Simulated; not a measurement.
# Sr2CdPt2: a short molecular-dynamics run

A trajectory of Sr2CdPt2, a distorted structure with 5 atoms that was not relaxed first: 20 steps of 1 fs at constant energy, with velocities drawn for 900 K.

Program: an electronic-structure code. Level of theory: DFT PBE, plane waves, PAW, scalar-relativistic, no spin polarisation. These are calculated values, not measurements.

The cell holds 5 atoms (CdPt2Sr2): a = 5.803 Å, b = 4.660 Å, c = 6.032 Å, α = 70.38°, β = 119.93°, γ = 109.56°.

Structure file:

```xyz
5
Lattice="-2.1335 2.8484 4.5836 4.6563 0.0339 0.1713 2.1776 3.0771 -4.7095" Properties=species:S:1:pos:R:3 pbc="T T T"
Pt    2.8951    4.3054   -0.0541
Pt    2.5133    1.6469    0.0475
Cd    4.6719    5.9226    0.0417
Sr   -0.1188    2.9975    1.8172
Sr    4.7395    2.9638   -1.4899
```

The structure above is the start of the run; the results belong to its end.

```
                             quantity                             value
                               length                  20 steps of 1 fs
     temperature, first and last step                    900 and 1939 K
             temperature, second half  mean 1679 K, from 1402 to 1939 K
        potential energy, second half       -81 meV/atom from the start
   largest change of the total energy                     0.04 meV/atom
mean square displacement, second half   Cd 0.016, Sr 0.003, Pt 0.002 Å²
```

What this shows: The temperature starts at 900 K and averages 1679 K in the second half, where it still rises, from 1402 to 1939 K; the start was no minimum (force components up to 4.0 eV/Å), and the potential energy that it sheds (81 meV/atom) turns into motion. The total energy strays from its start by at most 0.04 meV/atom, under 0.1 % of the mean kinetic energy, so a step of 1 fs is short enough over this time. No atom gets farther than 0.17 Å from its start, with the drift of the whole removed, against a typical distance of 2.7 Å between sites at the start. 20 fs on 5 atoms is far too short and small for converged averages.

**Question.** Which input and command would start the first run of this session?

The input that was used; it is not the only one that fits:

input.yaml

```yaml
crystal:
  lattice:
    - [-2.133486, 2.848372, 4.58365]
    - [4.656349, 0.033914, 0.171335]
    - [2.177631, 3.077055, -4.709472]
  atoms:
    - { symbol: Pt, position: [0.715589, 0.608195, 0.730094] }
    - { symbol: Pt, position: [0.27377, 0.536168, 0.275873] }
    - { symbol: Cd, position: [0.993441, 0.993572, 0.994186] }
    - { symbol: Sr, position: [0.712319, 0.154466, 0.313047] }
    - { symbol: Sr, position: [0.319246, 0.856287, 0.658241] }
kpoints:
  mp_grid: { grid: [3, 4, 3] }
magnetization:
  spin_polarized: false
scf:
  occupations: { method: gaussian, width: 0.1 }
hamiltonian:
  pseudopotentials: { kind: paw }
  xc: pbe
basis:
  ecutwfc: 420
md:
  timestep: 1.0
  n_steps: 20
  ensemble: nve
  temperature: 900.0
  initial_velocities: maxwell_boltzmann
  seed: 576469
```

Launch:

```
dft run input.yaml --threads 2 --pin off --max-ram 2560MiB --backend cpu --events-out ev --progress --plain --runs-dir out
```

The run behind this (5 atoms in its input) took 54 s (wall time) on 2 threads of Arm Neoverse V2. The host was shared, so the time is rough. The program was a development build.
